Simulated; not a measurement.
Method: DFT PBE, scalar-relativistic, plane waves, PAW. Settings: cutoff 420 eV, Γ-centred meshes spaced at most about 0.3 Å⁻¹, and about 0.25 Å⁻¹ or finer for metals (2π included), Gaussian smearing. Spin is collinear.

These are static total energies at zero pressure.

Two forms of NbVS₃ were relaxed alike.

A. (parallel moments up to 3.2 μB)

```xyz
5
Lattice="4.7723 0.0000 0.0000 0.0000 4.7723 0.0000 0.0000 0.0000 4.7723" Properties=species:S:1:pos:R:3 pbc="T T T"
Nb    2.3862    2.3862    2.3862
V     0.0000    0.0000    0.0000
S     0.0000    2.3862    2.3862
S     2.3862    0.0000    2.3862
S     2.3862    2.3862    0.0000
```

B. (parallel moments up to 2.3 μB, with smaller opposite ones on S)

```xyz
5
Lattice="4.5401 0.0000 0.0000 0.0000 4.5401 0.0000 0.0000 0.0000 4.5401" Properties=species:S:1:pos:R:3 pbc="T T T"
Nb    0.0000    0.0000    0.0000
V     2.2701    2.2701    2.2701
S     0.0000    2.2701    2.2701
S     2.2701    2.2701    0.0000
S     2.2701    0.0000    2.2701
```

**Question.** Which arrangement of the elements on these sites is preferred, and by what margin?

**Answer.** A is lower, by 94 meV/atom. The two share one framework of sites and differ in which element sits where. A has the cubic perovskite type, space group Pm-3m (No. 221), 21.7 Å³/atom and no gap on its mesh; B has the cubic perovskite type, space group Pm-3m (No. 221), 18.7 Å³/atom and no gap. Counting S atoms around Nb and V (those within 1.25 times the shortest such distance or 1.15 times the sum of covalent radii, 1.27 where that leaves under three; the shortest distance is added where it exceeds 1.18 times the sum of covalent radii), A has Nb 6, V 12 from 3.4 Å and B has Nb 12 from 3.2 Å, V 6. The lower one is the more open, so pressure narrows the difference. In A, Nb is surrounded by 6 S at 2.39 Å; around V lie 12 S at 3.37 Å; around S lie 2 Nb at 2.39 Å, 4 V at 3.37 Å and 8 S at 3.37 Å. In B, around Nb lie 12 S at 3.21 Å; around V lie 6 S at 2.27 Å; S has 2 V at 2.27 Å, 4 Nb at 3.21 Å and 8 S at 3.21 Å. Both come from invented guesses. The lowest form computed isn't among them: it has space group P4mm (No. 99), 27.5 Å³/atom and lies 0.51 eV/atom below the best shown. The two hold different spin states, and a Hubbard U can change their order.

No Hubbard U is applied to the 3d shell of V. Another magnetic order may lie lower. Cells relaxed within their symmetry can be saddle points.
